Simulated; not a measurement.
Method: DFT PBE, scalar-relativistic, plane waves, PAW. Settings: cutoff 420 eV, Γ-centred meshes spaced at most about 0.3 Å⁻¹, and about 0.25 Å⁻¹ or finer for metals (2π included), Gaussian smearing. No spin polarisation.

Temperature and zero-point effects are left out.

Question: Which of these relaxed structures of SiSbTe3 is the lowest in energy?
A.

```cif
data_structure
_symmetry_space_group_name_H-M 'R3m:H'
_symmetry_Int_Tables_number 160
_cell_length_a 7.6274
_cell_length_b 7.6274
_cell_length_c 13.5670
_cell_angle_alpha 90.000
_cell_angle_beta 90.000
_cell_angle_gamma 120.000
_cell_volume 683.55
loop_
_atom_site_label
_atom_site_type_symbol
_atom_site_symmetry_multiplicity
_atom_site_Wyckoff_symbol
_atom_site_fract_x
_atom_site_fract_y
_atom_site_fract_z
_atom_site_occupancy
Si1 Si 3 a 0.33333 0.66667 0.86549 1
Sb1 Sb 3 a 0.33333 0.66667 0.19767 1
Te1 Te 9 b 0.49080 0.50920 0.98626 1
```

B.

```cif
data_structure
_symmetry_space_group_name_H-M 'Pm-3m'
_symmetry_Int_Tables_number 221
_cell_length_a 5.7022
_cell_length_b 5.7022
_cell_length_c 5.7022
_cell_angle_alpha 90.000
_cell_angle_beta 90.000
_cell_angle_gamma 90.000
_cell_volume 185.41
loop_
_atom_site_label
_atom_site_type_symbol
_atom_site_symmetry_multiplicity
_atom_site_Wyckoff_symbol
_atom_site_fract_x
_atom_site_fract_y
_atom_site_fract_z
_atom_site_occupancy
Si1 Si 1 a 0.00000 0.00000 0.00000 1
Sb1 Sb 1 b 0.50000 0.50000 0.50000 1
Te1 Te 3 c 0.50000 0.50000 0.00000 1
```

Answer: A. The other, B, lies 0.67 eV/atom higher. Forms: A R3m; B cubic perovskite type, Pm-3m. Counting all near atoms (for each partner element, those within 1.25 times its shortest distance or 1.15 times the sum of covalent radii, where it is the nearest in units of that sum or under 1.3; a plus sign parts groups by distance over the sum of covalent radii; the shortest distance is added where it exceeds 1.18 times the sum of covalent radii): A has Si 3, Sb 3+3, Te 2+1; B has Si 12 from 4.0 Å, Sb 6, Te 2. Both come from invented guesses. The lowest form computed isn't among them: it has space group Cm (No. 8), 37.0 Å³/atom and lies 118 meV/atom below the best shown. Even the lowest of the cells shown lies +0.24 eV/atom against the elements.

No dispersion correction is applied, so the spacing and binding between layers, chains or molecules are poorly described (R3m), and this can change margins and order among such cells. Spin–orbit coupling, which can matter for Sb and Te, is left out. In R3m, Pm-3m an odd number of electrons in the primitive cell allows no gap without spin; a larger cell or a magnetic state could open one. Cells relaxed within their symmetry can be saddle points. Some types were kept out of the candidates beforehand, so the set may lack a known form.
